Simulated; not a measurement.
**Gap and volume across the diamond alloy of Si and Ge**

Calculated with an electronic-structure code (density functional theory, PAW, plane waves); no spin–orbit coupling unless a column names it. Quasirandom and random supercells of 64 atoms; x is the share of Ge. The table shows one arrangement for each x. Volume and atoms (shape held) relaxed with PBEsol at the single k point (¼, ¼, ¼) without its symmetry partners; gaps are single points at Γ of the supercell, onto which other points of the small cell's zone fold.

At some x further arrangements ran; their HSE06 gaps differ by up to 0.07 eV.

A dash: not run, or no gap in that cell.

An indirect band minimum needn't fold onto Γ of this cell; where it doesn't, the gap shown is wider than the crystal's.

| x | volume per atom (Å³) | PBE gap (eV) | r²SCAN gap (eV) | HSE06 gap (eV) | HSE06 with spin–orbit coupling gap (eV) |
| --- | --- | --- | --- | --- | --- |
| 0.062 | 20.19 | – | 0.78 | 1.22 | – |
| 0.125 | 20.34 | – | – | 1.22 | – |
| 0.188 | 20.49 | – | – | 1.18 | – |
| 0.250 | 20.64 | – | 0.75 | 1.17 | – |
| 0.312 | 20.80 | – | 0.77 | 1.18 | – |
| 0.375 | 20.96 | – | – | 1.19 | – |
| 0.438 | 21.12 | – | – | 1.17 | – |
| 0.562 | 21.46 | – | – | 1.11 | – |
| 0.625 | 21.64 | – | – | 1.14 | – |
| 0.656 | 21.73 | 0.42 | 0.69 | 1.11 | 1.04 |
| 0.688 | 21.83 | – | – | 1.11 | – |
| 0.750 | 22.01 | 0.31 | 0.59 | 1.03 | 0.95 |
| 0.797 | 22.16 | 0.30 | 0.58 | 1.01 | 0.94 |
| 0.812 | 22.20 | 0.30 | 0.58 | 1.01 | 0.93 |
| 0.875 | 22.41 | 0.22 | 0.50 | 0.93 | 0.84 |
| 0.938 | 22.61 | – | – | 0.86 | – |

Task: Estimate the HSE06 gap and the volume of a cell at x = 0.859.

Result: A line between the neighbours at x = 0.812 and 0.875 gives 0.95 eV. A straight line through the volumes, 19.96 + 2.75·x, gives 22.32 Å³. The run gave 0.95 eV and 22.36 Å³ per atom.

r²SCAN lies 0.43 eV under HSE06 on average here.

Spin–orbit coupling lowers the gap by 0.08 eV on average.

The HSE06 gap changes little on the Si-rich side and falls more steeply beyond x = 0.688, reaching 0.86 eV at x = 0.938. The small reversals, such as the rise from x = 0.562 to 0.625, are within the scatter between arrangements. The bend probably marks the change from a Si-like conduction minimum near X to a Ge-like one at L, which drops faster as Ge is added. In the real alloy this crossover lies closer to pure Ge. An unsampled Si-like minimum would raise that branch and shift the bend towards Si, as seen here.

Volume grows in every row because Ge has the larger covalent radius. The growth steepens slightly, so the straight line falls short at the Ge-rich test point. Spin–orbit coupling narrows the gap by splitting the p-like valence-band top and raising its upper edge.

The interpolated gap supports a smooth local trend, but its exact agreement with the run is partly fortuitous, given how much the gap depends on atomic arrangement.

Run times: 61 of the runs behind this (inputs of 64 atoms) took 2.6 s to 9.6 min of wall time each (median 26 s), on 7 to 11 threads of AMD EPYC 7R13 or Arm Neoverse V2 (where recorded), plus one NVIDIA GB300 or H100 GPU for 40 of the runs. Among them: PBE single point (6 runs), 2.6 to 3.2 s each on one NVIDIA GB300 or H100 GPU, with 8 to 11 threads; r2SCAN single point (11 runs), 4.4 to 68 s each on 7 to 11 threads, plus one NVIDIA GB300 or H100 GPU for 6 of the runs; HSE06 single point (19 runs), 22 s to 9.6 min each on 7 to 11 threads, plus one NVIDIA GB300 or H100 GPU for 11 of the runs. Launch command of the longest: `dft run in.yaml --threads 7 --pin off --max-ram 26600MiB --runs-dir r --events-out ev --progress --plain`. The times give a sense of scale, and aren't a controlled comparison. Some hosts were shared, so the times are rough. The program was a development build.
